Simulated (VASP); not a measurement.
# AlHO2 (Pnma) in VASP: settings compared, part 2 of 2

VASP 6.6.1. Earlier steps stand in the parts before.

## (3) Electric field gradients, r2SCAN

POSCAR reads:

```
AlHO2
1.0
    9.3400000000      0.0000000000      0.0000000000
    0.0000000000      2.8200000000      0.0000000000
    0.0000000000      0.0000000000      4.3350000000
Al H O
4 4 8
Direct
    0.8582166159      0.2500000000      0.0488873900
    0.1417833841      0.7500000000      0.9511126100
    0.6417833841      0.7500000000      0.5488873900
    0.3582166159      0.2500000000      0.4511126100
    0.0943399718      0.2500000000      0.4205245828
    0.9056600282      0.7500000000      0.5794754172
    0.4056600282      0.7500000000      0.9205245828
    0.5943399718      0.2500000000      0.0794754172
    0.1959702878      0.2500000000      0.6994299758
    0.8040297122      0.7500000000      0.3005700242
    0.3040297122      0.7500000000      0.1994299758
    0.6959702878      0.2500000000      0.8005700242
    0.0549957105      0.2500000000      0.2004487853
    0.9450042895      0.7500000000      0.7995512147
    0.4450042895      0.7500000000      0.7004487853
    0.5549957105      0.2500000000      0.2995512147
```

INCAR.step1 reads:

```
ALGO = Normal
EDIFF = 1E-4
ENCUT = 520
GGA = PE
ISMEAR = -1
LASPH = T
LCHARG = F
LREAL = Auto
LWAVE = T
NBANDS = 46
NELM = 80
PREC = Accurate
SIGMA = 0.02
```

INCAR.step2 reads:

```
ALGO = Normal
EDIFF = 1E-8
ENCUT = 520
ISIF = 2
ISMEAR = -1
ISTART = 1
LASPH = T
LCHARG = F
LEFG = T
LMIXTAU = T
LREAL = Auto
LWAVE = F
METAGGA = R2SCAN
NBANDS = 46
NELM = 80
PREC = Accurate
SIGMA = 0.02
```

KPOINTS reads:

```
k-points
0
Gamma
  3 8 5
```

Potentials or basis: VASP PAW PBE potentials, release 64 (Al, H, O).

The run is started by

```sh
$ cat potpaw_PBE.64/Al/POTCAR potpaw_PBE.64/H/POTCAR potpaw_PBE.64/O/POTCAR > POTCAR
$ cp INCAR.step1 INCAR
$ mpirun -np 1 vasp_std > vasp.out
$ cp INCAR.step2 INCAR
$ mpirun -np 1 vasp_std > vasp.out
```

OUTCAR:

```text
EDIFF = 1E-8
   ENCUT = 520
   ISIF = 2
   ISMEAR = -1
   ISTART = 1
   LASPH = T
   LREAL = Auto
   METAGGA = R2SCAN
   NELM = 80
   PREC = Accurate

 ion  position               nearest neighbor table
   1  0.858  0.250  0.049-  10 1.85  10 1.85  12 1.86  13 1.95  14 1.95  14 1.95   2 3.03   2 3.03
                             3 3.28   3 3.28   3 3.28   3 3.28
   2  0.142  0.750  0.951-   9 1.85   9 1.85  11 1.86  14 1.95  13 1.95  13 1.95   1 3.03   1 3.03
                             4 3.28   4 3.28   4 3.28   4 3.28
   3  0.642  0.750  0.549-  12 1.85  12 1.85  10 1.86  15 1.95  16 1.95  16 1.95   4 3.03   4 3.03
                             1 3.28   1 3.28   1 3.28   1 3.28
   4  0.358  0.250  0.451-  11 1.85  11 1.85   9 1.86  16 1.95  15 1.95  15 1.95   3 3.03   3 3.03
                             2 3.28   2 3.28   2 3.28   2 3.28
   5  0.094  0.250  0.421-  13 1.02
   6  0.906  0.750  0.579-  14 1.02
   7  0.406  0.750  0.921-  15 1.02
   8  0.594  0.250  0.079-  16 1.02
   9  0.196  0.250  0.699-   2 1.85   2 1.85   4 1.86
  10  0.804  0.750  0.301-   1 1.85   1 1.85   3 1.86
  11  0.304  0.750  0.199-   4 1.85   4 1.85   2 1.86
  12  0.696  0.250  0.801-   3 1.85   3 1.85   1 1.86
  13  0.055  0.250  0.200-   5 1.02   1 1.95   2 1.95   2 1.95
  14  0.945  0.750  0.800-   6 1.02   2 1.95   1 1.95   1 1.95
  15  0.445  0.750  0.700-   7 1.02   3 1.95   4 1.95   4 1.95
  16  0.555  0.250  0.300-   8 1.02   4 1.95   3 1.95   3 1.95

  LATTYP: Found a simple orthorhombic cell.
[... 1402 lines left out ...]
 ion       V_xx      V_yy      V_zz      V_xy      V_xz      V_yz
---------------------------------------------------------------------
   1       5.816    -6.778     0.962     0.000    -1.719     0.000
   2       5.816    -6.778     0.962    -0.000    -1.719    -0.000
   3       5.816    -6.778     0.962    -0.000     1.719    -0.000
   4       5.816    -6.778     0.962    -0.000     1.719    -0.000
   5      -7.363   -10.620    17.983    -0.000     8.664     0.000
   6      -7.363   -10.620    17.983    -0.000     8.664     0.000
[... 8 lines left out ...]
  15     -23.173   -40.683    63.856    -0.000   -31.081    -0.000
  16     -23.173   -40.683    63.856    -0.000   -31.081    -0.000
---------------------------------------------------------------------

 Electric field gradients after diagonalization (V/A^2)
 (convention: |V_zz| > |V_xx| > |V_yy|)
----------------------------------------------------------------------
 ion       V_xx      V_yy      V_zz     asymmetry (V_yy - V_xx)/ V_zz
----------------------------------------------------------------------
   1       6.363     0.415    -6.778       0.878
   2       6.363     0.415    -6.778       0.878
   3       6.363     0.415    -6.778       0.878
   4       6.363     0.415    -6.778       0.878
   5     -10.620   -10.042    20.662       0.028
   6     -10.620   -10.042    20.662       0.028
[... 8 lines left out ...]
  15     -40.683   -33.133    73.816       0.102
  16     -40.683   -33.133    73.816       0.102
----------------------------------------------------------------------

           NMR quadrupolar parameters

 Cq : quadrupolar parameter    Cq=e*Q*V_zz/h
 eta: asymmetry parameters     (V_yy - V_xx)/ V_zz
 Q  : nuclear electric quadrupole moment in mb (millibarn)
----------------------------------------------------------------------
 ion       Cq(MHz)       eta       Q (mb)
----------------------------------------------------------------------
   1      -0.016       0.878       1.000
   2      -0.016       0.878       1.000
   3      -0.016       0.878       1.000
   4      -0.016       0.878       1.000
   5       0.050       0.028       1.000
   6       0.050       0.028       1.000
[... 8 lines left out ...]
  15       0.178       0.102       1.000
  16       0.178       0.102       1.000
----------------------------------------------------------------------
```

OUTCAR.step1:

```text
EDIFF = 1E-4
   ENCUT = 520
   GGA = PE
   ISMEAR = -1
   LASPH = T
[... 1406 lines left out ...]
      0.88114      0.70500      1.82297         0.021780      0.000000      0.067478
      8.45886      2.11500      2.51203        -0.021780      0.000000     -0.067478
[... 8 lines left out ...]
      4.15634      2.11500      3.03645         0.024975      0.000000     -0.059249
      5.18366      0.70500      1.29855        -0.024975      0.000000      0.059249
 -----------------------------------------------------------------------------------
    total drift:                                0.000000     -0.000000      0.000000

  FREE ENERGIE OF THE ION-ELECTRON SYSTEM (eV)
  ---------------------------------------------------
  free  energy   TOTEN  =      -104.6828962997 eV

  energy  without entropy=     -104.6828962997  energy(sigma->0) =     -104.68289630
```

OSZICAR.step1:

```text
N       E                     dE             d eps       ncg     rms          rms(c)
DAV:   1     0.303860646281E+03    0.30386E+03   -0.34100E+04  2760   0.133E+03
DAV:   2    -0.973859869327E+02   -0.40125E+03   -0.38875E+03  3412   0.296E+02
DAV:   3    -0.115022783509E+03   -0.17637E+02   -0.17569E+02  3560   0.633E+01
DAV:   4    -0.115171184054E+03   -0.14840E+00   -0.14827E+00  3426   0.659E+00
DAV:   5    -0.115173007131E+03   -0.18231E-02   -0.18227E-02  3384   0.728E-01    0.202E+01
DAV:   6    -0.104613358476E+03    0.10560E+02   -0.35706E+01  3370   0.284E+01    0.687E+00
DAV:   7    -0.104660631240E+03   -0.47273E-01   -0.15151E+00  3332   0.538E+00    0.403E+00
DAV:   8    -0.104675724766E+03   -0.15094E-01   -0.14541E-01  3302   0.238E+00    0.108E+00
DAV:   9    -0.104680364742E+03   -0.46400E-02   -0.39827E-02  3488   0.125E+00    0.275E-01
DAV:  10    -0.104682577690E+03   -0.22129E-02   -0.68731E-03  3150   0.425E-01    0.187E-01
DAV:  11    -0.104682901287E+03   -0.32360E-03   -0.21223E-03  3424   0.329E-01    0.670E-02
DAV:  12    -0.104682896300E+03    0.49872E-05   -0.39709E-04  3080   0.148E-01
   1 F= -.10468290E+03 E0= -.10468290E+03  d E =-.149267E-10
```

Wall time 8.6 min (1 thread of Intel Xeon Platinum 8488C (Sapphire Rapids), shared host); peak memory 0.29 GiB.

What came out:

```yaml
Free_energy: -128.8924 eV
Pressure: 2.6 GPa
Largest_force: 0.257 eV/Å
Band_gap_on_the_k_mesh: 7.12 eV, direct
```

Forces in eV/Å, atoms in the order of the input:
```
Al   0.052  0.000  0.005
Al  -0.052  0.000 -0.005
Al  -0.052  0.000  0.005
Al   0.052  0.000 -0.005
H   -0.106  0.000 -0.235
H    0.106  0.000  0.235
H    0.106  0.000 -0.235
H   -0.106  0.000  0.235
O    0.080  0.000  0.109
O   -0.080  0.000 -0.109
O   -0.080  0.000  0.109
O    0.080  0.000 -0.109
O    0.078  0.000  0.034
O   -0.078  0.000 -0.034
O   -0.078  0.000  0.034
O    0.078  0.000 -0.034
```

Stress tensor (GPa, compression positive):
```
3.13 0.00 0.00
0.00 3.32 0.00
0.00 0.00 1.38
```

Electric field gradients, principal values (V/Å²):
```tsv
atom	Vxx	Vyy	Vzz
1 Al	0.415	6.363	-6.778
2 Al	0.415	6.363	-6.778
3 Al	0.415	6.363	-6.778
4 Al	0.415	6.363	-6.778
5 H	-10.042	-10.620	20.662
6 H	-10.042	-10.620	20.662
7 H	-10.042	-10.620	20.662
8 H	-10.042	-10.620	20.662
9 O	4.573	17.644	-22.217
10 O	4.573	17.644	-22.217
11 O	4.573	17.644	-22.217
12 O	4.573	17.644	-22.217
13 O	-33.133	-40.683	73.816
14 O	-33.133	-40.683	73.816
15 O	-33.133	-40.683	73.816
16 O	-33.133	-40.683	73.816
```

Caveat: the PAW data sets were made with another functional, which shifts forces and pressure a little; an odd mesh through Γ misses points on the zone boundary, where band edges often lie. r2SCAN opens gaps a little over a GGA but as a rule still falls short of measured ones.
